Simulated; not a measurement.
# How far is this InSbO4 from the hull?

Method: DFT PBE, scalar-relativistic, plane waves, PAW. All cells share a 420 eV cutoff and Γ-centred k meshes spaced at most about 0.3 Å⁻¹ (2π included). No spin polarisation.

The zero of energy is the elements' standard structures at the same level (O₂ as a molecule); no fitted shifts are applied.

These are static total energies at zero pressure. These runs have no spin–orbit coupling, which can matter for Sb.

The competitors are the elements and 16 reference phases of this chemical system (from databases or known types, among them In2O, In2O3, In2Sb, In3Sb, In3Sb5O12, In5Sb3, InO, InO2), relaxed at the same level; other known phases may be missing.

The candidate was reached from: AlWO4 type (Cmmm).

Space group Cmmm (No. 65). a = 6.734 Å, b = 7.087 Å, c = 3.227 Å, α = 90.00°, β = 90.00°, γ = 90.00°
```json
{"atom": "In", "site": "2b", "symmetry": "mmm", "x": "0.5000", "y": "0.0000", "z": "0.0000"}
{"atom": "Sb", "site": "2d", "symmetry": "mmm", "x": "0.0000", "y": "0.0000", "z": "0.5000"}
{"atom": "O", "site": "4h", "symmetry": "2mm", "x": "0.2931", "y": "0.0000", "z": "0.5000"}
{"atom": "O", "site": "4i", "symmetry": "m2m", "x": "0.5000", "y": "0.6821", "z": "0.0000"}
```

Task: Where does it stand against these competitors?

Result: Not the lowest form: another structure of the same formula lies lower. Its formation energy is -1.432 eV/atom. The lowest competing phase at this composition is this:

```json
{"phase": "InSbO4", "space group": "P2_1/c (No. 14)", "source": "Materials Project", "share of atoms": "1.0000", "ΔE_f (eV/atom)": "-1.438"}
```

The candidate lies 6 meV/atom above this phase. The candidate matches no cell in the subsets of the Crystallography Open Database and the Materials Project at hand. That margin is within the range where metastable phases are often made. Checks: no imaginary mode on a 2×2×2 q mesh.
